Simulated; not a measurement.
# Relaxing an invented HfNb3O3 structure

Level of theory: DFT PBE, scalar-relativistic, plane waves, PAW. Cutoff 420 eV, Gaussian smearing, Γ-centred meshes. Cell and atoms relax first on a coarse mesh, the cell is then made exact in the group found at 0.06 to 0.08 Å, and last on a converged mesh; the steps can't lower the symmetry of their start. No spin polarisation.

Recipe of this trial structure of HfNb3O3: species swapped into a database cell of Zn3SbN3 (Cm, No. 8), with Nb on the Zn sites, Hf on the Sb sites and O on the N sites. The dimensions are guesses.

```xyz
7
Lattice="3.2876 -3.1804 0.0000 3.2876 3.1804 0.0000 -3.1149 0.0000 4.4134" Properties=species:S:1:pos:R:3 pbc="T T T"
Hf    0.3903    0.0000    0.0107
Nb    3.8577    0.0000    0.5212
Nb    1.9014   -1.4030    2.2942
Nb    1.9014    1.4030    2.2942
O     3.5143    1.6889    1.3235
O     3.5143   -1.6889    1.3235
O     2.0643    0.0000    3.5845
```

Formation energies are uncorrected and refer to the elements' standard structures at the same level (O₂ as a molecule).

Q: What does it relax into?

A: The symmetry stays Cm (No. 8). The volume per atom grows by 12.6 %, from 13.2 to 14.8 Å³. The shortest distance goes from 1.89 Å (Nb–O) to 2.06 Å (Nb–O). The end is written in a standard setting, so origin, axes and order of atoms can differ from the start's. Conventional cell: a = 6.795 Å, b = 6.787 Å, c = 5.617 Å, β = 126.7°. Around Hf lie 3 O at 2.08–2.15 Å, 7 Nb at 2.89–3.21 Å and 2 Nb at 3.51 Å; Nb on a site of symmetry m is surrounded by 3 O at 2.14–2.18 Å, 2 Nb at 2.85 Å, 1 Hf at 2.89 Å, 2 Nb at 3.28 Å, 2 Hf at 3.51 Å and 4 Nb at 3.52–3.60 Å; Nb on a site of symmetry 1 has 3 O at 2.06–2.09 Å, 2 Nb at 2.85–2.87 Å and 3 Hf at 3.04–3.21 Å; around O on a site of symmetry 1 lie 3 Nb at 2.06–2.14 Å and 1 Hf at 2.08 Å; O on a site of symmetry m has 3 Nb at 2.08–2.18 Å and 1 Hf at 2.15 Å.

```
Hf Nb O
1.0
     3.39736   -3.39326    0.00000
     3.39736    3.39326    0.00000
    -3.35327    0.00000    4.50671
Hf Nb O
1 3 3
Cartesian
  2.7468 0.0000 4.3385
  3.2909 0.0000 0.5021
  1.4632 -1.9570 2.4010
  1.4632 1.9570 2.4010
  3.2280 -1.9946 1.2784
  3.2280 1.9946 1.2784
  -1.9437 0.0000 3.8990
```

Q: How does it come out in energy, and is it a metal?

A: The formation energy is −1.51 eV/atom and the gap on the 8×8×8 mesh of the 7-atom cell is 0 eV (a metal).

Whether it is stable depends on the other phases of the system, which aren't compared here.

The last run used Gaussian smearing of 0.10 eV. Spin–orbit coupling, which can matter for Hf, is left out. An odd number of electrons in the primitive cell allows no gap without spin; a larger cell or a magnetic state could open one. The cell is a metal run without spin; a magnetic state may lie lower. A later test with randomly moved atoms came back to the same energy, though modes that don't fit the test's cell weren't probed.

Wall times with 7 atoms in the input, where recorded: PBE single point, 52 s; PBE cell relaxation (2 runs), 2.7 to 8.2 min each. They ran on one thread of Intel Xeon at 2.7 GHz. Launch command: `dft run input.yaml --threads 1 --pin off --max-ram 2560MiB --backend cpu --events-out ev --progress --plain --runs-dir out`. The times give a sense of scale, and aren't a controlled comparison. The hosts were shared, and the program was a development build.
